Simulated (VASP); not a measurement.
# Hf: relaxation of the cell

Hf, Fm-3m (no. 225), 1 atom in the cell. PBE; PAW potentials Hf_sv_GW (PBE set).

What the run is for: choice of potentials; Relaxation passes: 2.

## Input

INCAR.step1:
```
SYSTEM = Hf
  GGA = PE
  ISMEAR = 1
  SIGMA = 0.1
  LWAVE = .False.
  LCHARG = .False.
  NSW = 60
  PREC = Accurate
  LASPH = .True.
  LREAL = .False.
  ALGO = Normal
  EDIFF = 1E-7
  NELM = 120
  GGA_COMPAT = .False.
  IBRION = 2
  ISIF = 3
  EDIFFG = -0.005
  NELMIN = 4
  ENCUT = 500
```

INCAR.step3, as INCAR.step1 but for:
```
- NSW = 60
- IBRION = 2
- ISIF = 3
- EDIFFG = -0.005
- NELMIN = 4
+ ISIF = 2
```

KPOINTS:
```
k-points
0
Gamma
  13 13 13
```

POSCAR.step1:
```
Hf
1.0
    0.0000000000      2.2200000000      2.2200000000
    2.2200000000      0.0000000000      2.2200000000
    2.2200000000      2.2200000000      0.0000000000
Hf
1
Direct
    0.0000000000      0.0000000000      0.0000000000
```

Commands (each step's output is kept before the next begins):
```
cat potpaw_PBE.64/Hf_sv_GW/POTCAR > POTCAR
cp INCAR.step1 INCAR
cp POSCAR.step1 POSCAR
mpirun -np 1 vasp_std > vasp.out
cp CONTCAR POSCAR
mpirun -np 1 vasp_std > vasp.out
cp CONTCAR POSCAR
cp INCAR.step3 INCAR
mpirun -np 1 vasp_std > vasp.out
```

## Result

- Volume (A^3): 22.360
- Pressure left (GPa): 0.01
- Ionic steps: 6
- SCF steps in all: 71

Ionic steps (each pass sets up its plane waves anew for its first cell):

| Pass | Step | Energy (eV) | Volume (A^3/atom) | Pressure (GPa) | SCF steps |
|---|---|---|---|---|---|
| 1 | 1 | -12.68779 | 21.8821 | 2.44 | 13 |
| 1 | 2 | -12.68582 | 22.9544 | -2.82 | 10 |
| 1 | 3 | -12.69128 | 22.3506 | -0.01 | 9 |
| 2 | 4 | -12.69319 | 22.3506 | 0.05 | 13 |
| 2 | 5 | -12.69319 | 22.3748 | -0.07 | 7 |
| 2 | 6 | -12.69319 | 22.3603 | 0.00 | 6 |

The volume after each pass is 22.3506, 22.3603 A^3/atom.

VASP 6.6.1 took 58 s on 1 core (AMD EPYC 9R45 (Zen 5)), a shared host.
